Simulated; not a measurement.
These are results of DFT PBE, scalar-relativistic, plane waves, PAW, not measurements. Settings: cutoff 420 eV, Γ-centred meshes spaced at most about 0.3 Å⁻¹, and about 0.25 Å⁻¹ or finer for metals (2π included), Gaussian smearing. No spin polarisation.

Each guess is relaxed in cell and atoms at zero pressure, on a coarse mesh first where it starts far from rest and then on a converged one. The steps can't lower the symmetry of the start, but it can rise. Energies are static (0 K, no zero-point motion).

Two unrelaxed guesses for Mo₃As:

A.

```cif
data_structure
_symmetry_space_group_name_H-M 'P6_3/mmc'
_symmetry_Int_Tables_number 194
_cell_length_a 6.0063
_cell_length_b 6.0063
_cell_length_c 4.7749
_cell_angle_alpha 90.000
_cell_angle_beta 90.000
_cell_angle_gamma 120.000
_cell_volume 149.18
loop_
_atom_site_label
_atom_site_type_symbol
_atom_site_symmetry_multiplicity
_atom_site_Wyckoff_symbol
_atom_site_fract_x
_atom_site_fract_y
_atom_site_fract_z
_atom_site_occupancy
Mo1 Mo 6 h 0.83344 0.66688 0.25000 1
As1 As 2 c 0.33333 0.66667 0.25000 1
```

B.

```cif
data_structure
_symmetry_space_group_name_H-M 'P6_3/mcm'
_symmetry_Int_Tables_number 193
_cell_length_a 5.9512
_cell_length_b 5.9512
_cell_length_c 5.5077
_cell_angle_alpha 90.000
_cell_angle_beta 90.000
_cell_angle_gamma 120.000
_cell_volume 168.93
loop_
_atom_site_label
_atom_site_type_symbol
_atom_site_symmetry_multiplicity
_atom_site_Wyckoff_symbol
_atom_site_fract_x
_atom_site_fract_y
_atom_site_fract_z
_atom_site_occupancy
Mo1 Mo 6 g 0.68589 0.00000 0.75000 1
As1 As 2 b 0.00000 0.00000 0.50000 1
```

Task: Do they relax into the same structure? If not, which is lower?

Result: No. A ends lower, by 0.46 eV/atom. A: P6_3/mmc at 18.6 Å³/atom → P6_3/mmc (Ni3Sn (D0_19) type) at 15.4 Å³/atom; B: P6_3/mcm at 21.1 Å³/atom → P6_3/mcm at 16.3 Å³/atom. Counting Mo atoms around As (those within 1.25 times the shortest such distance or 1.15 times the sum of covalent radii), the end of A has As 12 and the end of B has As 6. The end of B holds As–As chains (shortest 2.56 Å); in the end of A the shortest As–As distance is 3.95 Å. End of A. Conventional cell: a = 5.455 Å, c = 4.776 Å. Mo is surrounded by 8 Mo at 2.72–2.86 Å and 4 As at 2.73–2.86 Å; As is surrounded by 12 Mo at 2.73–2.86 Å. End of B. Conventional cell: a = 5.414 Å, c = 5.124 Å. Mo has 2 As at 2.55 Å, 6 Mo at 2.75–2.85 Å and 4 Mo at 3.38 Å; around As lie 6 Mo at 2.55 Å and 2 As at 2.56 Å.

Ends held by symmetry can be saddle points. Neither end is the lowest form computed: that has the A15 type, space group Pm-3n (No. 223) and lies 136 meV/atom below the better end. Even the lowest of the cells shown lies +0.13 eV/atom against the elements. Some candidate types were left out of the draw beforehand, so a known form may be missing.
